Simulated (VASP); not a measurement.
Runs of VASP 6.6.1 on YCu. The structure is cubic, space group Fm-3m (No. 225). The conventional cell has a = 5.756 Å, b = 5.756 Å, c = 5.756 Å, α = 90.00°, β = 90.00°, γ = 90.00°. Around Y (site symmetry m-3m) lie 6 Cu at 2.88 Å. Cu (site symmetry m-3m) is surrounded by 6 Y at 2.88 Å. The cell was built by a generator and needn't be a form met in nature.

```tsv
task	level	potentials or basis	spin	cell	k mesh	cutoff (eV)	pressure (GPa)	relaxed volume (Å³/atom)
band structure	TPSS	VASP PAW PBE potentials, release 64 (Y_sv, Cu)	off	as given	8 × 8 × 8	520	-1.6	-
band structure	r2SCAN	VASP PAW PBE potentials, release 64 (Y_sv, Cu)	off	as given	8 × 8 × 8	520	-0.7	-
band structure	PBE	VASP PAW PBE potentials, release 64 (Y_sv, Cu)	off	as given	6 × 6 × 6	520	(a)	-
relaxation of cell and atoms	PBE	VASP PAW PBE potentials, release 64 (Y_sv, Cu)	SOC, no magnetisation	relaxed	6 × 6 × 6	600	0.0	23.82
band structure	SCAN	VASP PAW PBE potentials, release 64 (Y_sv, Cu)	off	as given	8 × 8 × 8	520	-1.6	-
relaxation of cell and atoms	PBE	VASP PAW PBE potentials, release 64 (Y_sv, Cu)	off	relaxed	6 × 6 × 6	600	0.0	23.85
```

Alike in all rows: smearing fermi-dirac 0.05 eV.

Question: Fill in the values left out.

Answer: (a) 0.1.

Caveats: the PAW data sets were made with another functional, which shifts forces and pressure a little (some runs).

Not every run made on this cell is shown here.

Wall-clock times with 2 atoms in the input: PBE cell relaxation, 47 s; PBE band structure, 57 s; PBE cell relaxation with spin-orbit coupling, 3.6 min; TPSS band structure, 5.3 min; r2SCAN band structure, 5.3 min; SCAN band structure, 6 min. They ran on one MPI rank of Intel Xeon Platinum 8488C (Sapphire Rapids). Launch command of the longest: `mpirun -np 1 vasp_std > vasp.out`. Each time covers all that its run computed. The hosts were shared with other jobs.
